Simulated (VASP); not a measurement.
Crystal: GaAs.

```
Ga As
1.0
     5.45633    0.00000    0.00000
     0.00000    2.45426    2.07716
     0.00000   -2.45426    2.07716
Ga As
1 1
Direct
  0.00000 0.13801 0.13801
  0.00000 0.69430 0.69430
```

The cell was built by a generator and needn't be a form met in nature.

```yaml
Program: VASP 6.6.1
Task: relaxation of cell and atoms
Functional: PBE
Dispersion: D4
Potentials_or_basis: VASP PAW PBE potentials, release 64 (Ga_d, As)
Cutoff: 600 eV
k_mesh: 5 × 8 × 8
Occupations: fermi-dirac, width 0.05 eV
Spin: no spin polarisation
```

At the start: pressure 37.1 GPa; volume 27.82 Å³/atom.

**Question.** Where does the relaxation end?

**Answer.** Over 36 steps the energy falls by 1914.7 meV/atom and the volume is 30.18 Å³/atom (+8.5 %); space group Amm2 (No. 38, to 0.05 Å).

The path:
```csv
step,energy change (eV),largest force (eV/Å),pressure (GPa),volume (Å³)
1,0.0000,12.6109,37.10,55.63
2,-0.3758,8.7112,3.10,114.12
3,-0.6903,7.9305,3.25,110.49
4,6.2257,0.2283,-22.13,152.38
5,-1.1546,0.1115,-7.36,123.89
6,-1.5257,0.8119,-5.16,119.09
7,-1.6105,1.7603,-3.41,115.80
8,-2.4683,2.1371,-3.76,98.70
9,-3.3984,1.7976,-1.57,80.02
10,2.7556,8.8535,77.72,48.73
11,-3.3706,2.6097,0.22,77.65
12,-3.0613,0.4220,14.15,62.86
13,-3.4538,2.4193,2.45,73.38
14,-3.6426,0.6179,3.11,69.98
15,-3.6543,0.0902,2.64,70.63
16,-3.7045,0.0920,1.02,72.40
17,-3.7280,0.0711,-0.74,74.58
18,-3.7404,0.1811,-0.66,74.12
19,-3.7532,0.5073,-0.36,72.73
20,-3.7621,0.3455,-0.30,71.96
21,-3.7694,0.0280,-0.09,70.56
22,-3.7749,0.0915,-0.24,70.44
23,-3.7780,0.2966,-0.49,70.24
24,-3.7816,0.2458,-0.59,69.92
25,-3.7900,0.0974,-0.92,68.95
26,-3.7950,0.1774,-1.54,66.97
27,-3.7998,0.2180,-1.34,66.10
28,-3.8089,0.3430,-0.58,63.55
29,-3.8100,0.4045,-0.20,62.34
30,-3.8151,0.3096,-0.09,61.99
31,-3.8241,0.0073,0.28,60.95
32,-3.8249,0.1298,0.44,60.51
33,-3.8290,0.0525,0.07,60.44
34,-3.8293,0.0298,-0.06,60.41
35,-3.8293,0.0307,-0.06,60.42
36,-3.8293,0.0041,0.03,60.37
```

Final structure:
```
CELL_PARAMETERS angstrom
4.23997 0.00000 0.00000
0.00000 2.04938 3.47369
0.00000 -2.04938 3.47369
ATOMIC_POSITIONS crystal
Ga 0.00000 0.24824 0.24824
As 0.00000 0.58407 0.58407
```

Time and hardware: the PBE+D4 cell relaxation behind this (2 atoms in its input) took 7.6 min (wall time) on one MPI rank of Intel Xeon 6975P-C (Granite Rapids). The command was `mpirun -np 1 vasp_std > vasp.out`. The host was shared with other jobs, which can slow a run.
